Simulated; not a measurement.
The calculation used DFT PBE, scalar-relativistic, plane waves, PAW. Settings: cutoff 420 eV, Γ-centred meshes spaced at most about 0.3 Å⁻¹, and about 0.25 Å⁻¹ or finer for metals (2π included), Gaussian smearing. No spin polarisation.

Energies over the elements count from the elements' standard structures at the same level (O₂ as a molecule), with no fitted energy shifts.

All energies are static (0 K, no zero-point motion). Only the structures computed here compete, so a lower one can exist.

A search for CdIn₂O₂ gave 5 distinct relaxed structures. Coordination counts O atoms around Cd and In (those within 1.25 times the shortest such distance or 1.15 times the sum of covalent radii; the shortest distance is added where it is long for a bond). Cells relaxed within their symmetry can be saddle points.

Task: Which structure of CdIn₂O₂ came out lowest?

Result: The one with space group P-3m1 (No. 164), reached from: Er2SO2 type (P-3m1). It has a = 3.642 Å, c = 7.841 Å, 18.0 Å³/atom, no gap on the mesh. Cd has 6 In at 3.22 Å, 6 Cd at 3.64 Å and 6 O at 3.70 Å; around In lie 3 O at 2.19 Å, 1 O at 2.36 Å and 3 Cd at 3.22 Å; around O lie 3 In at 2.19 Å, 1 In at 2.36 Å, 3 O at 2.73 Å, 6 O at 3.64 Å and 3 Cd at 3.70 Å. Its energy over the elements is −0.86 eV/atom. A negative formation energy is needed for stability but isn't enough: competing phases decide. An observed structure of this formula, if there is one, may be missing.

```xyz
5
Lattice="3.6423 0.0000 0.0000 -1.8211 3.1543 0.0000 0.0000 0.0000 7.8413" Properties=species:S:1:pos:R:3 pbc="T T T"
Cd    0.0000    0.0000    0.0000
In    1.8211    1.0514    5.4028
In    0.0000    2.1029    2.4385
O     1.8211    1.0514    3.0464
O     0.0000    2.1029    4.7949
```

Task: How much higher is the P4/mmm structure with 21.7 Å³/atom and coordination Cd 4, In 1 (reached from: random cell)?

Result: 0.42 eV/atom. It has no gap on its mesh.

Task: How much higher is the P-6m2 structure with 21.4 Å³/atom and coordination Cd 3, In 3 from 2.6 Å (reached from: Sr2ZnP2 type (P-6m2))?

Result: 248 meV/atom. It has no gap on its mesh.

Some types were kept out of the candidates beforehand, so the set may lack a known form.
